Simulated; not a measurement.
**Which state of Si$_{7}$NiO$_{16}$ comes out lowest in this cell?**

System: Si$_{7}$NiO$_{16}$, a small unrelaxed cell with one substitutional d or f atom; the cell holds 24 atoms. One Si of COD entry 9006290 is replaced by Ni, with no charge compensation. Forces or pressure are large, so the cell is far from its computed equilibrium.

```yaml
crystal:
  lattice:
    - [7.49530, 0.00000, 0.00000]
    - [0.00000, 8.62030, 0.00000]
    - [0.00000, 0.00000, 4.73050]
  atoms:
    - { symbol: Si, position: [0.18343, 0.14980, 0.34773] }
    - { symbol: Si, position: [0.80735, 0.84566, 0.85897] }
    - { symbol: Si, position: [0.19068, 0.84904, 0.65335] }
    - { symbol: Ni, position: [0.81537, 0.15531, 0.14791] }
    - { symbol: O, position: [0.31269, 0.20677, 0.08747] }
    - { symbol: O, position: [0.69023, 0.78997, 0.57456] }
    - { symbol: O, position: [0.30857, 0.79107, 0.89602] }
    - { symbol: O, position: [0.69192, 0.21184, 0.41869] }
    - { symbol: O, position: [0.50519, 0.60798, 0.24083] }
    - { symbol: O, position: [0.50331, 0.39536, 0.73891] }
    - { symbol: O, position: [0.70801, 0.99888, 0.99270] }
    - { symbol: O, position: [0.29168, 0.99447, 0.48969] }
    - { symbol: Si, position: [0.69388, 0.65773, 0.34654] }
    - { symbol: Si, position: [0.31017, 0.34447, 0.86333] }
    - { symbol: Si, position: [0.68584, 0.34997, 0.62893] }
    - { symbol: Si, position: [0.30803, 0.65801, 0.14005] }
    - { symbol: O, position: [0.81605, 0.70945, 0.08920] }
    - { symbol: O, position: [0.18578, 0.28804, 0.59403] }
    - { symbol: O, position: [0.81477, 0.29808, 0.92591] }
    - { symbol: O, position: [0.19004, 0.70921, 0.40102] }
    - { symbol: O, position: [0.00253, 0.09594, 0.25077] }
    - { symbol: O, position: [0.00261, 0.89706, 0.74379] }
    - { symbol: O, position: [0.21343, 0.51498, 0.01091] }
    - { symbol: O, position: [0.78570, 0.50399, 0.49015] }
```

Site labels below count the atoms in this order, from 1.

These are results of DFT, PBE+U, PAW, plane waves, scalar-relativistic, not measurements.

* Hubbard term (Dudarev form): U − J = 6.2 eV on Ni d, on Löwdin-orthonormalised all-electron atomic orbitals
* Plane-wave cutoff: 420 eV
* k-point mesh: 2×1×2 (Γ-centred)
* Occupations: Gaussian smearing, 0.01 eV

Site moments are integrals over atomic spheres and don't add up to the total.

A static U favours moments and orbital order; the result depends on U and need not be the measured state. With one magnetic atom in the cell its copies can only be parallel; orders in a larger cell may lie lower.

The mesh is coarse, so energy differences (and at times their sign) aren't converged.

The order of the states may change once the cell relaxes. “Lowest” means lowest among the runs made in this cell.

“Plain SCF” means no search for lower states.

Question: The cell was converged 12 times from various starts and settings. Describe the lowest state found.

Answer: Spin-polarised, site moments Ni4 1.38 μB, total 2.00 μB per cell, a gap of 0.43 eV on the k-mesh.

Question: How much higher is the free energy without spin polarisation?

Answer: 36.9 meV/atom (0.89 eV per cell); the unpolarised solution has a gap of 0.67 eV on the mesh and a pressure of 14.0 GPa against 14.3 GPa.

Question: Where does this start end: usual moment scaled by 0.1, plain SCF [Ni4 0.20 μB]?

Answer: It converges in 61 iterations to a state 14.3 meV/atom above the lowest: weakly magnetic, site moments Ni4 -0.09 μB, total 0.00 μB per cell, a gap of 0.92 eV on the k-mesh.

Question: Which atoms feel the largest force in the lowest state, and how large is it?

Answer: Si1: 7.13 eV/Å.

Launched as:
```sh
dft run input.yaml --threads 4 --pin off --max-ram 9216MiB --backend cpu --events-out ev --progress --plain --runs-dir out
```

Machine: 4 threads of Arm Neoverse V1 (shared host).

Question: Estimate the wall time and peak memory of the run “usual moment scaled by 0.1, plain SCF [Ni4 0.20 μB]” on this machine.

Answer: 91 s, 1.3 GiB (61 iterations, 4 k-points after symmetry).
